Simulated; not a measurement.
`C[SiH2]C(F)(F)F` + `O[SiH2]F` → `C[SiH2]O[SiH2]F` + `FC(F)F` at 700 K and 1 bar (ligand exchange at the Si–C bond).

Program: an electronic-structure code. Geometries: PBE0-D4/def2-TZVP. ΔE: electronic, gas phase. CCSD(T)/CBS is the MP2 limit (def2-TZVPP, def2-QZVPP) plus CCSD(T) − MP2 in def2-TZVPP, frozen cores. This one scheme is used for every species. Each species was taken in one conformer, which may not be the lowest.

| species | CCSD(T)/CBS energy (Eh) | H − E (kJ/mol) | S (J/(mol·K)) |
| --- | --- | --- | --- |
| `C[SiH2]C(F)(F)F` | -667.57559 | 264.1 | 490.8 |
| `O[SiH2]F` | -465.96250 | 137.3 | 346.2 |
| `C[SiH2]O[SiH2]F` | -795.56184 | 297.8 | 522.5 |
| `FC(F)F` | -338.02896 | 105.5 | 315.2 |

H − E and S are ideal-gas, rigid-rotor, harmonic terms from PBE0-D4/def2-TZVP, for one conformer and one mirror image of each species. 1 Eh = 2625.50 kJ/mol, R = 8.31446 J/(mol·K).

Question: By hand: ΔE, ΔH, ΔS and ΔG.

Answer: ΔE = (-795.56184) + (-338.02896) − (-667.57559) − (-465.96250) = -0.05271 Eh = -138.4 kJ/mol. Δ(H − E) = 297.8 + 105.5 − 264.1 − 137.3 = 1.9, so ΔH = -136.5 kJ/mol. ΔS = 522.5 + 315.2 − 490.8 − 346.2 = 0.7 J/(mol·K). ΔG = -136.5 − 700 × (0.7)/1000 = -137.0 kJ/mol.

Question: By hand: the equilibrium constant, and the temperature at which ΔG would vanish if ΔH and ΔS stayed fixed.

Answer: log₁₀ K = −ΔG/(RT ln 10) = 10.2. ΔH and −TΔS have one sign here, so there is no such temperature.

The number of gas molecules stays the same, so ΔS is small and ΔH decides. A doubt of 5 kJ/mol in ΔE shifts log₁₀ K by 0.4 here. Other conformers and mirror images would add mixing entropy, several J/(mol·K) or more a flexible species. Modes under 60 cm⁻¹, often nearly free rotors, make the harmonic entropy too high. These are equilibria of isolated gas molecules and say nothing of rates. Largest T1 diagnostic: 0.012 (customary marks: 0.02 for closed shells, 0.045 for open ones).

ΔS is within the doubt of such terms, so its sign, and with it that verdict, could turn.

Wall times of runs on species here (5 to 12 atoms): PBE0-D4/def2-TZVPP single point (4 runs), 0.65 to 6 s each on 2 to 4 threads; PBE0-D4/def2-TZVP relaxation (4 runs), 3.8 s to 4 min each on 2 to 4 threads; MP2/def2-QZVPP single point (3 runs), 7.5 to 42 s each on 2 to 4 threads; CCSD(T)/def2-QZVPP single point, 44 s on 4 threads; PBE0-D4/def2-TZVP vibrational analysis (4 runs), 11 s to 4.7 min each on 2 to 4 threads; CCSD(T)/def2-TZVPP single point (4 runs), 4.3 s to 6.1 min each on 2 to 4 threads. They ran on various Arm Neoverse processors (where recorded). Some hosts were shared with other jobs. The program was a development build.
